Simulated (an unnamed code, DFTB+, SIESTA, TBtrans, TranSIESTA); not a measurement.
# Green-function transport: 1,2-ethanediamine between two C chains (relaxed at zero bias, lead layers held), part 5 of 8

A study of how the conductance of 1,2-ethanediamine between two C chains (relaxed at zero bias, lead layers held) changes with the level of theory. The current runs along the third cell vector; the first and last atoms are layers of the leads.

SIESTA 5.4.2, the unnamed code, TranSIESTA 5.4.2, TBtrans 5.4.2 and DFTB+ 25.1 with libNEGF; PBE, numerical atomic orbitals (DZP), PseudoDojo norm-conserving files converted to PSML; other levels are named step by step (the session's first sound run).

So far, transmission at the Fermi level: step 3 (the same cell by plane waves, PBE) 0.0160; step 6 (TBtrans, PBE PseudoDojo norm-conserving, case PBE, DZP) 0.0158. Also open channels of the lead: step 6 2.00.

## Step 8: Transmission and current under bias, case PBE, DZP, bias 0.3 V

This step: PBE, numerical atomic orbitals (DZP), PseudoDojo norm-conserving files converted to PSML; open system by non-equilibrium Green functions (TBtrans 5.4.2).

The transmission is formed anew from the Hamiltonian under bias, and the current is its integral weighted by the difference of the leads' Fermi functions.

TBT.fdf reads:

```
TS.Voltage 0.3 eV
%block TBT.k
  1 0 0 0.0
  0 1 0 0.0
  0 0 1 0.0
%endblock TBT.k
%block TBT.Contour.line
  from -2.0125 eV to 2.0125 eV
  delta 0.025 eV
  method mid-rule
%endblock TBT.Contour.line
TBT.T.Bulk true
TBT.DOS.Gf true
TBT.T.Eig 3
TBT.Elecs.Eta 0.0001 eV
TBT.DOS.A true
TBT.Current.Orb true
%include DEV.fdf
```

Started as:

```sh
OMP_NUM_THREADS=1 mpirun -n 2 tbtrans TBT.fdf > dzp.tbt0.3.out
```

Output:

```text
[set-up: chosen lines alone; mixer, timer, moment and ruler lines and repeats of a warning are left out throughout]
                           *  WELCOME TO TBtrans  *
reinit: Reading from file TBT.fdf
reinit: System Label: DEV
tbt: Number of transport k-points = 1
tbt: Electronic temperature (reference)             =  300.0000 K
tbt: Voltage                                        =    0.3000 Volts
tbt:           >> Electrodes <<
tbt: >> Left
tbt:   Chemical shift                               =    0.150000 eV
tbt:   Electronic temperature                       =  300.000000 K
tbt:   Electrode self-energy imaginary Eta          =  0.1000E-03 eV
tbt: >> Right
tbt:   Chemical shift                               =   -0.150000 eV
tbt:   Electronic temperature                       =  300.000000 K
tbt:   Electrode self-energy imaginary Eta          =  0.1000E-03 eV
ts:              >> TBtrans contour <<
 Left principal cell is perfect!
 Right principal cell is perfect!
Region (16): [A]-device
  [ 7 -- 22 ]
  [ 1 -- 6 ]
  [ 7 -- 14 ]
  [ 23 -- 28 ]
  [ 15 -- 22 ]
Region (3): [TRI] device region
tbt: Estimated file size of DEV.TBT.nc: 11.082 MB
[...]
Currents (ensure entire Fermi function window):
Left -> Right, V [V] / I [A]: 0.300000     V / 0.182899E-06 A
Left -> Right, V [V] / P [W]: 0.300000     V / -.249632E-07 W
```

Numbers from this step:

```yaml
transmission_at_the_fermi_level: 0.01564
current: 3.66e-7 A, both spins
```

One spin; bias 0.3 V. Transmission against energy, zero at the mean Fermi level:

```tsv
energy (eV)	transmission
-2.000	0.00108
-1.900	9.5e-4
-1.800	8.8e-4
-1.700	8.6e-4
-1.600	9.0e-4
-1.500	9.8e-4
-1.400	0.00111
-1.300	0.00132
-1.200	0.00160
-1.100	0.00198
-1.000	0.00246
-0.900	0.00306
-0.800	0.00381
-0.700	0.00470
-0.600	0.00575
-0.500	0.00696
-0.400	0.00835
-0.300	0.00991
-0.200	0.0116
-0.100	0.0135
0.000	0.0156
0.100	0.0179
0.200	0.0204
0.300	0.0232
0.400	0.0262
0.500	0.0295
0.600	0.0332
0.700	0.0375
0.800	0.0423
0.900	0.0480
1.000	0.0546
1.100	0.0626
1.200	0.0724
1.300	0.0846
1.400	0.1000
1.500	0.120
1.600	0.146
1.700	0.182
1.800	0.230
1.900	0.297
2.000	0.389
```

The current is 0.366 μA for both spins, so I/V is 0.0157 G0. TBtrans prints one spin, half of that. By hand: Landauer's sum over the window from -0.15 to 0.15 eV: T at five even points is 0.0126, 0.0141, 0.0156, 0.0173, 0.0192, Simpson's rule gives a mean of 0.0157, and I ≈ 77.48 µS × 0.0157 × 0.3 V = 0.365 μA, with sharp Fermi edges.

## Step 9: Self-consistent junction under bias, bias 0.6 V

This step: PBE, numerical atomic orbitals (DZP), PseudoDojo norm-conserving files converted to PSML; open system by non-equilibrium Green functions (TranSIESTA 5.4.2).

The bias moves on to 0.6 V from the last converged density.

DEV.fdf reads:

```
SystemLabel DEV
NumberOfAtoms 28
NumberOfSpecies 3
%block ChemicalSpeciesLabel
  1 6 C
  2 7 N
  3 1 H
%endblock ChemicalSpeciesLabel
LatticeConstant 1.0 Ang
%block LatticeVectors
  9.000000 0.000000 0.000000
  0.000000 9.000000 0.000000
  0.000000 0.000000 25.586153
%endblock LatticeVectors
AtomicCoordinatesFormat Ang
%block AtomicCoordinatesAndAtomicSpecies
  4.500000 4.500000 0.640000 1
  4.500000 4.500000 1.920000 1
  4.500000 4.500000 3.200000 1
  4.500000 4.500000 4.480000 1
  4.500000 4.500000 5.760000 1
  4.500000 4.500000 7.040000 1
  4.496581 4.500000 8.373826 1
  5.035906 4.500003 9.603417 1
  4.036051 4.499999 10.870446 2
  3.405740 5.333707 10.853885 3
  3.405754 3.666281 10.853890 3
  5.551074 5.390713 11.997477 3
  5.551078 3.609307 11.997491 3
  4.889414 4.500009 12.120987 1
  4.110590 4.500016 13.465172 1
  3.448921 3.609321 13.588674 3
  3.448938 5.390724 13.588672 3
  5.594250 3.666291 14.732262 3
  5.594257 5.333716 14.732273 3
  4.963941 4.500007 14.715727 2
  3.964131 4.499997 15.982748 1
  4.503408 4.500001 17.212297 1
  4.500000 4.500000 18.546153 1
  4.500000 4.500000 19.826153 1
  4.500000 4.500000 21.106153 1
  4.500000 4.500000 22.386153 1
  4.500000 4.500000 23.666153 1
  4.500000 4.500000 24.946153 1
%endblock AtomicCoordinatesAndAtomicSpecies
XC.Functional GGA
XC.Authors PBE
PAO.BasisSize DZP
PAO.EnergyShift 0.01 Ry
PAO.SplitNorm 0.15
Mesh.Cutoff 300 Ry
ElectronicTemperature 300 K
Spin non-polarized
MaxSCFIterations 120
SCF.MustConverge true
SCF.DM.Tolerance 0.002
SCF.H.Tolerance 0.03 eV
TS.SCF.DM.Tolerance 0.0001
TS.SCF.H.Tolerance 3.675e-04 Ry
SCF.Mixer.Method Pulay
SCF.Mixer.Weight 0.1
SCF.Mixer.History 4
WriteMullikenPop 1
%block kgrid.MonkhorstPack
  1 0 0 0.0
  0 1 0 0.0
  0 0 6 0.0
%endblock kgrid.MonkhorstPack
%block TS.Elecs
  Left
  Right
%endblock TS.Elecs
%block TS.Elec.Left
  HS ELEC.TSHS
  chemical-potential Left
  semi-inf-direction -A3
  electrode-position 1
  bulk true
  Eta 0.0001 eV
  Out-of-core true
  tbt.Out-of-core false
%endblock TS.Elec.Left
%block TS.Elec.Right
  HS ELEC.TSHS
  chemical-potential Right
  semi-inf-direction +A3
  electrode-position end -1
  bulk true
  Eta 0.0001 eV
  Out-of-core true
  tbt.Out-of-core false
%endblock TS.Elec.Right
%block TS.ChemPots
  Left
  Right
%endblock TS.ChemPots
%block TS.ChemPot.Left
  mu V/2
  contour.eq
    begin
      C-Left
      T-Left
    end
%endblock TS.ChemPot.Left
%block TS.Contour.C-Left
  part circle
  from -40.0 eV + V/2 to -10 kT + V/2
  points 25
  method g-legendre
%endblock TS.Contour.C-Left
%block TS.Contour.T-Left
  part tail
  from prev to inf
  points 10
  method g-fermi
%endblock TS.Contour.T-Left
%block TS.ChemPot.Right
  mu -V/2
  contour.eq
    begin
      C-Right
      T-Right
    end
%endblock TS.ChemPot.Right
%block TS.Contour.C-Right
  part circle
  from -40.0 eV - V/2 to -10 kT - V/2
  points 25
  method g-legendre
%endblock TS.Contour.C-Right
%block TS.Contour.T-Right
  part tail
  from prev to inf
  points 10
  method g-fermi
%endblock TS.Contour.T-Right
TS.Elecs.Neglect.Principal true
TS.Contours.Eq.Pole 2.5 eV
%block TS.Contours.nEq
  neq
%endblock TS.Contours.nEq
%block TS.Contour.nEq.neq
  part line
  from -|V|/2 - 5 kT to |V|/2 + 5 kT
  delta 0.02 eV
  method mid-rule
%endblock TS.Contour.nEq.neq
SaveElectrostaticPotential true
DM.UseSaveDM true
SolutionMethod transiesta
TS.Voltage 0.6 eV
TS.SCF.dQ.Converge false
TS.Contours.nEq.Eta 0.005 eV
```

Started as:

```sh
OMP_NUM_THREADS=1 mpirun -n 2 siesta DEV.fdf > dzp.scf0.6.out
```

Output:

```text
[...]
initatomlists: Number of atoms, orbitals, and projectors:     28   300   200
siesta: k-grid: Number of k-points = 4
ts: Voltage                                         =    0.6000 Volts
Attempting to read DM, EDM from TSDE file... Succeeded...
InitMesh: MESH = 96 x 96 x 270 = 2488320
[...]
iscf     Eharris(eV)        E_KS(eV)     FreeEng(eV)     dDmax    Ef(eV) dHmax(eV)
[...]
ts-scf:    9    -4843.568287    -4843.572348    -4843.572348  0.000257 -4.548123  0.001752
ts-q:    40.208    22.527     1.573    22.527     1.567  0.290E-01
[...]
ts-q:    40.208    22.527     1.573    22.527     1.567  0.290E-01
ts-scf:   12    -4843.571202    -4843.571717    -4843.571717  0.000035 -4.548123  0.000529
[...]
SCF Convergence by DM+H criterion
max |DM_out - DM_in|         :     0.0000351798
max |H_out - H_in|      (eV) :     0.0005293671
     Q(TS) - Q(dev)          :     0.0289663399
SCF cycle converged after 12 iterations
Total charge                  [Q]  :     90.02897
Excess charge                [dQ]  :  2.89663E-02
siesta:         Total =   -3612.154906
siesta:         Fermi =      -4.548123
dhscf: Vacuum level (max, mean) =    0.217723   -0.862833 eV
Job completed
```

Electrostatic, mean over the points within 1.5 Å of the atoms' projections. The potential energy less that at 0 V, bias 0.6 V by z:

```tsv
z (Å)	potential energy less that at 0 V, bias 0.6 V (eV)
0.0	0.300
0.5	0.296
1.0	0.292
1.5	0.288
2.0	0.284
2.5	0.280
3.0	0.277
3.5	0.274
4.0	0.271
4.5	0.268
5.0	0.266
5.5	0.266
6.0	0.266
6.5	0.268
7.0	0.269
7.5	0.267
8.0	0.262
8.5	0.253
9.0	0.242
9.5	0.234
10.0	0.220
10.5	0.195
11.0	0.158
11.5	0.117
12.0	0.0770
12.5	0.0324
13.0	-0.0146
13.5	-0.0603
14.0	-0.102
14.5	-0.143
15.0	-0.184
15.5	-0.213
16.0	-0.230
16.5	-0.239
17.0	-0.250
17.5	-0.260
18.0	-0.266
18.5	-0.269
19.0	-0.269
19.5	-0.267
20.0	-0.266
20.5	-0.267
21.0	-0.269
21.5	-0.271
22.0	-0.275
22.5	-0.278
23.0	-0.282
23.5	-0.286
24.0	-0.289
24.5	-0.293
25.0	-0.297
```

The open region is not held to a fixed charge; it ends 0.029 electron over neutrality, which is small.

## Step 10: Transmission and current under bias, case PBE, DZP, bias 0.6 V

This step: PBE, numerical atomic orbitals (DZP), PseudoDojo norm-conserving files converted to PSML; open system by non-equilibrium Green functions (TBtrans 5.4.2).

Changes to TBT.fdf since step 8:

```diff
@@ -1,2 +1,2 @@
-TS.Voltage 0.3 eV
+TS.Voltage 0.6 eV
 %block TBT.k
```

Started as:

```sh
OMP_NUM_THREADS=1 mpirun -n 2 tbtrans TBT.fdf > dzp.tbt0.6.out
```

Output:

```text
[set-up: chosen lines alone; mixer, timer, moment and ruler lines and repeats of a warning are left out throughout]
                           *  WELCOME TO TBtrans  *
reinit: Reading from file TBT.fdf
reinit: System Label: DEV
tbt: Number of transport k-points = 1
tbt: Electronic temperature (reference)             =  300.0000 K
tbt: Voltage                                        =    0.6000 Volts
tbt:           >> Electrodes <<
tbt: >> Left
tbt:   Chemical shift                               =    0.300000 eV
tbt:   Electronic temperature                       =  300.000000 K
[...]
tbt:   Electronic temperature                       =  300.000000 K
tbt:   Electrode self-energy imaginary Eta          =  0.1000E-03 eV
ts:              >> TBtrans contour <<
 Left principal cell is perfect!
 Right principal cell is perfect!
Region (16): [A]-device
  [ 7 -- 22 ]
  [ 1 -- 6 ]
  [ 7 -- 14 ]
  [ 23 -- 28 ]
  [ 15 -- 22 ]
Region (3): [TRI] device region
tbt: Estimated file size of DEV.TBT.nc: 11.082 MB
[...]
Currents (ensure entire Fermi function window):
Left -> Right, V [V] / I [A]: 0.600000     V / 0.359933E-06 A
Left -> Right, V [V] / P [W]: 0.600000     V / -.915696E-07 W
```

One spin; bias 0.6 V. The transmission by energy, zero at the mean Fermi level:

```tsv
energy (eV)	transmission
-2.000	9.6e-4
-1.800	7.8e-4
-1.600	7.9e-4
-1.400	9.9e-4
-1.200	0.00144
-1.000	0.00225
-0.800	0.00354
-0.600	0.00542
-0.400	0.00795
-0.200	0.0112
0.000	0.0152
0.200	0.0199
0.400	0.0257
0.600	0.0328
0.800	0.0420
1.000	0.0544
1.200	0.0723
1.400	0.100
1.600	0.147
1.800	0.232
2.000	0.393
```

The current is 0.720 μA for both spins, so I/V is 0.0155 G0. TBtrans prints one spin, half of that. By hand: Landauer's sum over the window from -0.3 to 0.3 eV: T at five even points is 0.00948, 0.0121, 0.0152, 0.0187, 0.0227, Simpson's rule gives a mean of 0.0155, and I ≈ 77.48 µS × 0.0155 × 0.6 V = 0.719 μA, with sharp Fermi edges.

## Step 11: Self-consistent junction under bias, bias 0.9 V

This step: PBE, numerical atomic orbitals (DZP), PseudoDojo norm-conserving files converted to PSML; open system by non-equilibrium Green functions (TranSIESTA 5.4.2).

The bias moves on to 0.9 V from the last converged density.

Changes to DEV.fdf since step 9:

```diff
@@ -150,3 +150,3 @@
 SolutionMethod transiesta
-TS.Voltage 0.6 eV
+TS.Voltage 0.9 eV
 TS.SCF.dQ.Converge false
```

Started as:

```sh
OMP_NUM_THREADS=1 mpirun -n 2 siesta DEV.fdf > dzp.scf0.9.out
```

Output:

```text
[...]
initatomlists: Number of atoms, orbitals, and projectors:     28   300   200
siesta: k-grid: Number of k-points = 4
ts: Voltage                                         =    0.9000 Volts
Attempting to read DM, EDM from TSDE file... Succeeded...
InitMesh: MESH = 96 x 96 x 270 = 2488320
[...]
iscf     Eharris(eV)        E_KS(eV)     FreeEng(eV)     dDmax    Ef(eV) dHmax(eV)
[...]
ts-scf:    9    -4843.554486    -4843.558847    -4843.558847  0.000237 -4.548123  0.001661
ts-q:    40.208    22.527     1.574    22.527     1.565  0.296E-01
[...]
ts-q:    40.208    22.527     1.574    22.527     1.565  0.295E-01
ts-scf:   12    -4843.557986    -4843.558424    -4843.558424  0.000035 -4.548123  0.000532
[...]
SCF Convergence by DM+H criterion
max |DM_out - DM_in|         :     0.0000353957
max |H_out - H_in|      (eV) :     0.0005322837
     Q(TS) - Q(dev)          :     0.0295352733
SCF cycle converged after 12 iterations
Total charge                  [Q]  :     90.02954
Excess charge                [dQ]  :  2.95353E-02
siesta:         Total =   -3612.141613
siesta:         Fermi =      -4.548123
dhscf: Vacuum level (max, mean) =    0.367723   -0.861311 eV
Job completed
```

Electrostatic, mean over the points within 1.5 Å of the atoms' projections. Table of potential energy less that at 0 V, bias 0.9 V by z:

```tsv
z (Å)	potential energy less that at 0 V, bias 0.9 V (eV)
0.0	0.450
0.5	0.444
1.0	0.438
1.5	0.432
2.0	0.426
2.5	0.421
3.0	0.415
3.5	0.410
4.0	0.406
4.5	0.402
5.0	0.400
5.5	0.399
6.0	0.400
6.5	0.402
7.0	0.404
7.5	0.401
8.0	0.394
8.5	0.381
9.0	0.365
9.5	0.352
10.0	0.332
10.5	0.296
11.0	0.240
11.5	0.179
12.0	0.119
12.5	0.0528
13.0	-0.0178
13.5	-0.0865
14.0	-0.149
14.5	-0.212
15.0	-0.274
15.5	-0.318
16.0	-0.344
16.5	-0.358
17.0	-0.374
17.5	-0.390
18.0	-0.399
18.5	-0.403
19.0	-0.403
19.5	-0.400
20.0	-0.399
20.5	-0.400
21.0	-0.403
21.5	-0.407
22.0	-0.412
22.5	-0.417
23.0	-0.423
23.5	-0.428
24.0	-0.434
24.5	-0.440
25.0	-0.446
```

The open region is not held to a fixed charge; it ends 0.029 electron over neutrality, which is small.

## Step 12: Transmission and current under bias, case PBE, DZP, bias 0.9 V

This step: PBE, numerical atomic orbitals (DZP), PseudoDojo norm-conserving files converted to PSML; open system by non-equilibrium Green functions (TBtrans 5.4.2).

Changes to TBT.fdf since step 10:

```diff
@@ -1,2 +1,2 @@
-TS.Voltage 0.6 eV
+TS.Voltage 0.9 eV
 %block TBT.k
```

Started as:

```sh
OMP_NUM_THREADS=1 mpirun -n 2 tbtrans TBT.fdf > dzp.tbt0.9.out
```

Output:

```text
[set-up: chosen lines alone; mixer, timer, moment and ruler lines and repeats of a warning are left out throughout]
                           *  WELCOME TO TBtrans  *
reinit: Reading from file TBT.fdf
reinit: System Label: DEV
tbt: Number of transport k-points = 1
tbt: Electronic temperature (reference)             =  300.0000 K
tbt: Voltage                                        =    0.9000 Volts
tbt:           >> Electrodes <<
tbt: >> Left
tbt:   Chemical shift                               =    0.450000 eV
tbt:   Electronic temperature                       =  300.000000 K
[...]
tbt:   Electronic temperature                       =  300.000000 K
tbt:   Electrode self-energy imaginary Eta          =  0.1000E-03 eV
ts:              >> TBtrans contour <<
 Left principal cell is perfect!
 Right principal cell is perfect!
Region (16): [A]-device
  [ 7 -- 22 ]
  [ 1 -- 6 ]
  [ 7 -- 14 ]
  [ 23 -- 28 ]
  [ 15 -- 22 ]
Region (3): [TRI] device region
tbt: Estimated file size of DEV.TBT.nc: 11.082 MB
[...]
Currents (ensure entire Fermi function window):
Left -> Right, V [V] / I [A]: 0.900000     V / 0.527339E-06 A
Left -> Right, V [V] / P [W]: 0.900000     V / -.184072E-06 W
```

One spin; bias 0.9 V. Table of transmission by energy, zero at the mean Fermi level:

```tsv
energy (eV)	transmission
-2.000	7.7e-4
-1.900	6.7e-4
-1.800	6.2e-4
-1.700	6.0e-4
-1.600	6.3e-4
-1.500	6.9e-4
-1.400	8.0e-4
-1.300	9.7e-4
-1.200	0.00121
-1.100	0.00153
-1.000	0.00194
-0.900	0.00247
-0.800	0.00313
-0.700	0.00394
-0.600	0.00490
-0.500	0.00602
-0.400	0.00732
-0.300	0.00880
-0.200	0.0105
-0.100	0.0123
0.000	0.0144
0.100	0.0166
0.200	0.0191
0.300	0.0219
0.400	0.0249
0.500	0.0283
0.600	0.0321
0.700	0.0364
0.800	0.0413
0.900	0.0471
1.000	0.0538
1.100	0.0620
1.200	0.0720
1.300	0.0844
1.400	0.100
1.500	0.121
1.600	0.148
1.700	0.185
1.800	0.235
1.900	0.306
2.000	0.401
```

The current is 1.05 μA for both spins, so I/V is 0.0151 G0. TBtrans prints one spin, half of that.

## Step 13: The I-V curve, case PBE, DZP

This step: PBE, numerical atomic orbitals (DZP), PseudoDojo norm-conserving files converted to PSML; open system by non-equilibrium Green functions (SIESTA post-processed).

The currents of all voltages are gathered, beside the estimate that a fixed zero-bias T(E) would give.

Current through one cell, both spins against bias:

```tsv
bias (V)	self-consistent (μA)	from the zero-bias transmission (μA)
0.000	0	0
0.300	0.366	0.370
0.600	0.720	0.749
0.900	1.05	1.15
```

## Step 14: The junction at zero bias, case basis SZP

This step: PBE, numerical atomic orbitals (SZP), PseudoDojo norm-conserving files converted to PSML; open system by non-equilibrium Green functions (TranSIESTA 5.4.2).

Changed here: basis SZP. A smaller basis is cheaper as a rule and a larger one more complete; the conductance shows what that is worth. The electrode was run again at this level first.

Changes to DEV.fdf since step 11:

```diff
@@ -47,3 +47,3 @@
 XC.Authors PBE
-PAO.BasisSize DZP
+PAO.BasisSize SZP
 PAO.EnergyShift 0.01 Ry
@@ -53,3 +53,3 @@
 Spin non-polarized
-MaxSCFIterations 120
+MaxSCFIterations 200
 SCF.MustConverge true
@@ -58,6 +58,6 @@
 TS.SCF.DM.Tolerance 0.0001
-TS.SCF.H.Tolerance 3.675e-04 Ry
+TS.SCF.H.Tolerance 2.205e-04 Ry
 SCF.Mixer.Method Pulay
 SCF.Mixer.Weight 0.1
-SCF.Mixer.History 4
+SCF.Mixer.History 10
 WriteMullikenPop 1
@@ -150,3 +150,3 @@
 SolutionMethod transiesta
-TS.Voltage 0.9 eV
+TS.Voltage 0 eV
 TS.SCF.dQ.Converge false
```

Started as:

```sh
OMP_NUM_THREADS=1 mpirun -n 2 siesta DEV.fdf > szp.scf0.out
```

Output:

```text
[...]
initatomlists: Number of atoms, orbitals, and projectors:     28   212   200
siesta: k-grid: Number of k-points = 4
ts: Voltage                                         =    0.0000 Volts
Attempting to read DM, EDM from TSDE file... Failed...
Attempting to read DM from file... Failed...
InitMesh: MESH = 96 x 96 x 270 = 2488320
[...]
iscf     Eharris(eV)        E_KS(eV)     FreeEng(eV)     dDmax    Ef(eV) dHmax(eV)
[...]
ts-scf:    7    -4741.580348    -4741.528965    -4741.528965  0.000656 -6.619548  0.005109
[...]
ts-q:    40.420    23.033     1.187    23.033     1.187  0.124E-01
ts-scf:   10    -4741.538905    -4741.528289    -4741.528289  0.000097 -6.619548  0.001407
[...]
SCF Convergence by DM+H criterion
max |DM_out - DM_in|         :     0.0000968000
max |H_out - H_in|      (eV) :     0.0014072672
     Q(TS) - Q(dev)          :     0.0124191431
SCF cycle converged after 10 iterations
Total charge                  [Q]  :     90.01242
Excess charge                [dQ]  :  1.24191E-02
siesta:         Total =   -3588.127225
siesta:         Fermi =      -6.619548
dhscf: Vacuum level (max, mean) =    0.065374   -1.212388 eV
Job completed
```

Numbers from this step:

* orbitals: 212
* excess charge of the open region: 0.0124 e

The open region is not held to a fixed charge; it ends 0.012 electron over neutrality, which is small. The largest force on an atom between the electrode layers and over 3 Å from them is 1.6 eV/Å.

[end of part 5 of 8]

[Logs are printed without paths, hosts, clocks, repeated set-up lines and the standing remarks that a program may print on its own settings, such as how far it seeks lower states.]

[Hosts, paths, dates, database ids (printed as entryN), source tags and the programs' standing remarks are cut or masked in the printed files.]

[The hand estimate by Mott's formula is printed only where it lies within 25 % of the full integral.]
